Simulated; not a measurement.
**Kick test of a cell of Ir2Rh3**

The cell was found from a structure generator's guess, not taken from experiment.

All numbers below come from DFT PBE, scalar-relativistic, plane waves, PAW. Cutoff 420 eV; k points 18×18×18 on the computed 5-atom cell (Γ-centred); Gaussian smearing, width 0.10 eV; no spin polarisation.

The cell below (5 atoms, space group R-3m (No. 166)) is relaxed within its symmetry.

```cif
data_structure
_symmetry_space_group_name_H-M 'P 1'
_symmetry_Int_Tables_number 1
_cell_length_a 11.2111
_cell_length_b 11.2111
_cell_length_c 11.2111
_cell_angle_alpha 13.938
_cell_angle_beta 13.938
_cell_angle_gamma 13.938
_cell_volume 71.15
loop_
_atom_site_label
_atom_site_type_symbol
_atom_site_fract_x
_atom_site_fract_y
_atom_site_fract_z
_atom_site_occupancy
Ir1 Ir 0.70008 0.70008 0.70008 1
Ir2 Ir 0.29992 0.29992 0.29992 1
Rh1 Rh 0.10010 0.10010 0.10010 1
Rh2 Rh 0.89990 0.89990 0.89990 1
Rh3 Rh 0.50000 0.50000 0.50000 1
```

For the test a repeat of it with 10 atoms (edges 2.72, 4.71, 11.21 Å) was strained at random (σ = 1.5 % a component), the atoms were moved at random (σ = 0.10 Å), and all was relaxed again on a coarse 8×6×8 mesh (in the run’s order of axes) with 0.20 eV smearing, with no symmetry imposed.

Spin–orbit coupling, which can matter for Ir, is left out.

Problem. What happens?

Solution. It returns, within 1 meV/atom of the unmoved cell on that mesh and with the same symmetry when read at 0.1 Å (C2/m at 0.01 Å, so small strains and shifts remain). So it is stable against the distortions that fit this cell and that this random move excites. Modes that don't fit the cell aren't tested.

Wall time of the runs, where recorded: PBE single point (10 atoms), 16 s; PBE cell relaxation (2 runs, 5 to 10 atoms), 2 to 6.2 min each. They ran on 4 threads of Arm Neoverse V2. Launch command: `dft run input.yaml --threads 4 --pin off --max-ram 8192MiB --backend cpu --events-out ev --progress --plain --runs-dir out`. The times give a sense of scale, and aren't a controlled comparison. The hosts were shared, and the program was a development build.
